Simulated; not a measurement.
## Relaxing TeW

Level of theory: DFT PBE, scalar-relativistic, plane waves, PAW. Cutoff 420 eV, Γ-centred k mesh, Gaussian smearing, no spin polarisation in the final step.

TeW was placed on the CuAu (L1_0) structure type (P4/mmm, No. 123), with Te in place of Cu, W in place of Au, at a guessed volume.

```yaml
crystal:
  lattice:
    - [3.39280, 0.00000, 0.00000]
    - [0.00000, 3.39280, 0.00000]
    - [0.00000, 0.00000, 4.44699]
  atoms:
    - { symbol: Te, position: [0.50000, 0.50000, 0.50000] }
    - { symbol: W, position: [0.00000, 0.00000, 0.00000] }
```

Steps on the 6×6×4 mesh (2 atoms). 9 of 9 steps are shown, and the free energy counts from the last. Trial steps that were taken back and renewals of the plane-wave basis can be among the rows.

```tsv
step	ΔF (meV/atom)	V (Å³/atom)	P (GPa)
1	982.9	25.59	-21.29
2	626.6	22.91	-17.27
3	401.8	21.05	-11.19
4	234.7	19.76	-6.45
5	89.8	18.83	-1.43
6	18.1	18.11	5.03
7	34.0	19.48	-7.45
8	-0.8	18.56	0.16
9	0.0	18.56	0.14
```

A final relaxation ran on a 16×16×16 mesh. The relaxed crystal, Pm-3m (No. 221):

```cif
data_structure
_symmetry_space_group_name_H-M 'Pm-3m'
_symmetry_Int_Tables_number 221
_cell_length_a 3.3374
_cell_length_b 3.3374
_cell_length_c 3.3374
_cell_angle_alpha 90.000
_cell_angle_beta 90.000
_cell_angle_gamma 90.000
_cell_volume 37.17
loop_
_atom_site_label
_atom_site_type_symbol
_atom_site_symmetry_multiplicity
_atom_site_Wyckoff_symbol
_atom_site_fract_x
_atom_site_fract_y
_atom_site_fract_z
_atom_site_occupancy
Te1 Te 1 b 0.50000 0.50000 0.50000 1
W1 W 1 a 0.00000 0.00000 0.00000 1
```

| Quantity | Value |
| --- | --- |
| Volume per atom | 18.59 Å³ |
| Density | 13.91 g/cm³ |
| Energy over the elements | 0.79 eV/atom |
| Gap on the 16×16×16 mesh | 0 eV (a metal) |

The zero of energy is the elements' standard structures at the same level; no fitted shifts are applied.

The final run used a 16×16×16 mesh on its 2-atom cell and 0.10 eV smearing. For metals, differences of a few meV/atom aren't resolved. Spin–orbit coupling is left out.

Symmetry constrained the relaxation, so the result can be a saddle point.

Timing: 6 timed runs behind this took 1 to 18 s of wall time each (median 6.7 s), on one thread of Intel Xeon 6975P-C (Granite Rapids), where recorded. Of these: PBE single point, 1 s; PBE cell relaxation (3 runs), 1.6 to 18 s each. Launch command of the longest: `dft run input.yaml --threads 1 --pin off --max-ram 2560MiB --backend cpu --events-out ev --progress --plain --runs-dir out`. Each time covers all that its run computed. Some hosts were shared, so the times are rough. The program was a development build.
